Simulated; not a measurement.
Calculated coordination and 17O quadrupole coupling for VO2 under strain

Cell: a COD entry, relaxed with PBE at fixed cell and then changed (z compressed by 2 %, ions relaxed).

```
CELL_PARAMETERS angstrom
9.39000 0.00000 0.00000
0.00000 2.93000 0.00000
0.00000 0.00000 4.79220
ATOMIC_POSITIONS crystal
V 0.13735 0.25000 0.08001
V 0.86265 0.75000 0.91999
V 0.36265 0.75000 0.58001
V 0.63735 0.25000 0.41999
O 0.77088 0.25000 0.14119
O 0.22912 0.75000 0.85881
O 0.72912 0.75000 0.64119
O 0.27088 0.25000 0.35881
O 0.97091 0.25000 0.79217
O 0.02909 0.75000 0.20783
O 0.52909 0.75000 0.29217
O 0.47091 0.25000 0.70783
```

Sites (sets of like atoms) are named by element and the number of their first atom in this list.

The numbers come from a DFT calculation (PBE, plane waves and PAW, scalar-relativistic, collinear spin, 420 eV cutoff, Γ-centred 4×12×8 k-points, Fermi–Dirac smearing 0.05 eV). Start moments as typed (μB): 1 on each V, none on the rest.

Q(17O) = -25.58 mb.

**Question.** Order the O environments from the weakest to the strongest quadrupole coupling.
A. O9: 3 V at 1.89–2.08 Å
B. O5: 3 V at 1.83–2.00 Å

**Answer.** A (0.659 MHz, η = 0.78), B (1.44 MHz, η = 0.08).

At O5 V_zz stands upright on the plane through its three neighbours (within 4°).

The run finds no gap above 0.1 eV (a metal, or nearly one), so the gradients can move by 10 % or more with the k-mesh. Semilocal functionals can leave a metal where correlation in the d or f shell opens a gap in the real compound, and that would change the values at and beside V. All moments are parallel here, as the start or the cell imposes; many such compounds order antiparallel, where fields and spin densities carried over to other atoms largely cancel. The magnetic order is the one that the run reached from its start moments, not necessarily the measured one.

The run behind this (12 atoms in its input) needed 2.1 min on 4 threads of Arm Neoverse V1, with a peak memory of 1.7 GiB. The command was `dft run input.yaml --threads 4 --pin off --max-ram 8192MiB --backend cpu --events-out ev --progress --plain --runs-dir out`. The host was shared, and the program was a development build.
